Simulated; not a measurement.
**Property card for VTe6Mo2**

Level of theory: DFT PBE, scalar-relativistic, plane waves, PAW.

Plane waves to 420 eV, a k mesh through Γ of 12×12×2 on the computed 9-atom cell and Gaussian smearing (0.01 eV); collinear spin from starting moments 1.1 0.0 0.0 0.0 0.0 0.0 0.0 0.0 0.0 μB.

The structure is relaxed at this level of theory with its symmetry kept, and needn't be the ground state of this composition.

```
CELL_PARAMETERS angstrom
3.57072 0.00000 0.00000
-1.78536 3.09233 0.00000
0.00000 0.00000 28.36455
ATOMIC_POSITIONS crystal
V 0.33333 0.66667 0.00000
Te 0.00000 0.00000 0.93790
Te 0.33333 0.66667 0.66882
Te 0.33333 0.66667 0.20407
Te 0.33333 0.66667 0.79593
Te 0.33333 0.66667 0.33118
Te 0.00000 0.00000 0.06210
Mo 0.00000 0.00000 0.73236
Mo 0.00000 0.00000 0.26764
```

```json
{"Space group": "P-6m2 (No. 187)", "Volume per atom": "34.80 Å³", "Formation energy from the elements' standard states (uncorrected)": "-0.279 eV/atom", "Kohn–Sham band gap": "0.05 eV", "Orbital (Löwdin) character of the top 1 eV of the valence band": "Te 5p 43 %, Mo 4d 36 %, V 3d 18 %", "Orbital (Löwdin) character of the lowest 1 eV of the conduction band": "V 3d 77 %, Te 5p 15 %", "Bader charge by site (e)": "V (1 in the cell) 1.03, Te (2 in the cell) -0.52, Te (2 in the cell) -0.31, Te (2 in the cell) -0.31, Mo (2 in the cell) 0.62", "Total moment": "1.00 μB per cell", "Moment by site (μB)": "V1 1.00, Te2 -0.06, Te7 -0.06"}
```

Spin-orbit coupling is left out, which matters for the bands of heavy elements. Moments started parallel, and an antiferromagnetic order may lie lower. The cell holds layers, chains or molecules and no dispersion correction was added, so their binding is poorly described.

Only this magnetic start was tried.

The cell was found from a structure generator's guess, not taken from experiment. Kohn–Sham gaps at this level usually fall short of measured ones. Löwdin shares on free-atom orbitals overweight diffuse shells in the empty bands.

Cost: of two of the runs behind this (inputs of 9 atoms), the shorter needed 2.5 min of wall time and the longer 3.2 min, on 4 threads of Intel Xeon 6975P-C (Granite Rapids). Among them: PBE cell relaxation, 3.2 min. Launch command: `dft run input.yaml --threads 4 --pin off --max-ram 8192MiB --backend cpu --events-out ev --progress --plain --runs-dir out`. The hosts were shared, and the program was a development build.
